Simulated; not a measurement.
**HfSnO4: rattling a relaxed structure**

The structure comes from a generated guess, relaxed at this level; another structure or a mixture of phases may lie lower.

The calculation used an electronic-structure code, DFT PBE, scalar-relativistic, plane waves, PAW. Cutoff 420 eV; k points 8×8×6 on the computed 6-atom cell (Γ-centred); Gaussian smearing, width 0.02 eV; no spin polarisation.

The cell below (6 atoms, space group P1 (No. 1)) is relaxed within its symmetry.

```xyz
6
Lattice="3.5563 0.0000 0.0000 0.0219 3.7460 0.0000 0.2699 1.0016 5.4690" Properties=species:S:1:pos:R:3 pbc="T T T"
Hf    1.9570    2.1171    2.6641
Sn    3.4585    0.2593    0.0622
O     1.9912    4.0181    1.7907
O     0.0863    2.1149    0.9769
O     3.7297    2.4346    3.6190
O     1.9539    0.9248    4.5598
```

For the test a repeat of it with 12 atoms (edges 3.56, 5.57, 7.49 Å) was strained at random (σ = 1.5 % a component), the atoms were moved at random (σ = 0.15 Å), and all was relaxed again on a coarse 4×4×2 mesh (in the run’s order of axes) with 0.10 eV smearing, with no symmetry imposed.

Spin–orbit coupling, which can matter for Hf, is left out.

Task: What happens?

Result: It returns, within 1 meV/atom of the unmoved cell on that mesh and with the same symmetry when read at 0.1 Å. So it is stable against the distortions that fit this cell and that this random move excites. Modes that don't fit the cell aren't tested.

Wall-clock times, where recorded: PBE single point (12 atoms), 2.3 s; PBE cell relaxation (2 runs, 6 to 12 atoms), 14 to 29 s each. They ran on 4 threads of AMD EPYC 9R45 (Zen 5). Launch command: `dft run input.yaml --threads 4 --pin off --max-ram 8192MiB --backend cpu --events-out ev --progress --plain --runs-dir out`. The times give a sense of scale, and aren't a controlled comparison. The hosts were shared, and the program was a development build.
